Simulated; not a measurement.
**Two states of NbCrF6**

```xyz
8
Lattice="0.0121 5.5880 -0.0448 5.5369 0.0121 0.0325 2.7496 2.8342 -4.2965" Properties=species:S:1:pos:R:3 pbc="T T T"
Nb    0.0096    0.0169   -0.0093
Cr    2.8080    2.8501   -0.0579
F     4.1244    4.1636   -4.2745
F     4.1863    1.3968    0.0128
F     4.1992    4.2501   -0.0170
F     1.3863    4.2499   -0.0426
F     2.7658    2.7967   -2.4358
F     5.4987    5.5775   -1.8444
```

The numbers come from plane-wave PAW DFT: r2SCAN, 500 eV, 4×4×4 (shifted by 0.5, 0.5, 0.5 steps) k points, methfessel-paxton occupations (width 0.1876 eV). Nothing was relaxed.

State A: Nb1 up, Cr2 up (collinear spin). State B: Nb1 down, Cr2 up (collinear spin).

Task: Compare the two self-consistent states.

Result: State B is lower by 9.6 meV an atom at zero smearing. So small a gap isn't resolved on this mesh where a state is a metal.

```json
{"state": "A", "free energy (meV/atom)": "9.4", "largest moment in a small sphere (μB)": "3.15", "net moment (μB/cell)": "5.00", "gap on mesh (eV)": "0.13", "pressure (GPa)": "10.2", "largest force (eV/Å)": "3.34"}
{"state": "B", "free energy (meV/atom)": "0.0", "largest moment in a small sphere (μB)": "3.11", "net moment (μB/cell)": "3.06", "gap on mesh (eV)": "0.16", "pressure (GPa)": "9.8", "largest force (eV/Å)": "3.43"}
```

Origin: a strained cell with displaced atoms, so it need not be a known compound. Caveats: semilocal functionals often miss the gap of such magnets; the k mesh is coarse if the cell is a metal; atoms or cell far from equilibrium; wide smearing; the gap is not wide against the smearing.

Timing: of two timed runs behind this (inputs of 8 atoms), the shorter took 3.2 min of wall time and the longer 4.2 min, on one thread (processor not recorded). The program was a development build.
